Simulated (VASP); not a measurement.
Te2W, 3 atoms in the cell. It takes space group P-3m1 (No. 164, trigonal). The conventional cell has a = 4.034 Å, b = 4.034 Å, c = 6.508 Å, α = 90.00°, β = 90.00°, γ = 120.00°. W (site symmetry -3m) has 6 Te at 2.85 Å as nearest neighbours. Te (site symmetry 3m) is surrounded by 3 W at 2.85 Å. Measurements of this composition are mostly on another form, of space group No. 31.

| Property | Result |
| --- | --- |
| Program | VASP 6.6.1 |
| Task | single point |
| Functional | PBE |
| Potentials or basis | VASP PAW PBE potentials, release 64 (W_sv, Te) |
| Cutoff | 520 eV |
| k mesh | 5 × 5 × 3 |
| Occupations | gaussian, width 0.05 eV |
| Spin | collinear spin, zero start |
| Starting moments | [0.0, 0.0, 0.0] μB |
| Hubbard terms | W d U = 6 eV |
| Further INCAR settings | ALGO = Normal; EDIFF = 1e-06 |

Potentials or basis: VASP PAW PBE potentials, release 64 (W_sv, Te).

Command:

```sh
$ cat potpaw_PBE.64/W_sv/POTCAR potpaw_PBE.64/Te/POTCAR > POTCAR
$ mpirun -np 1 vasp_std > vasp.out
```

Hardware: 1 thread of Intel(R) Xeon(R) Platinum 8259CL CPU @ 2.50GHz (Skylake/Cascade Lake) (shared host).

**Question.** Estimate the wall time of this run.

**Answer.** It took 65 s on 1 thread of Intel(R) Xeon(R) Platinum 8259CL CPU @ 2.50GHz (Skylake/Cascade Lake), on a shared host, peak memory 0.24 GiB. Counts: scf iterations 25, k points 12.
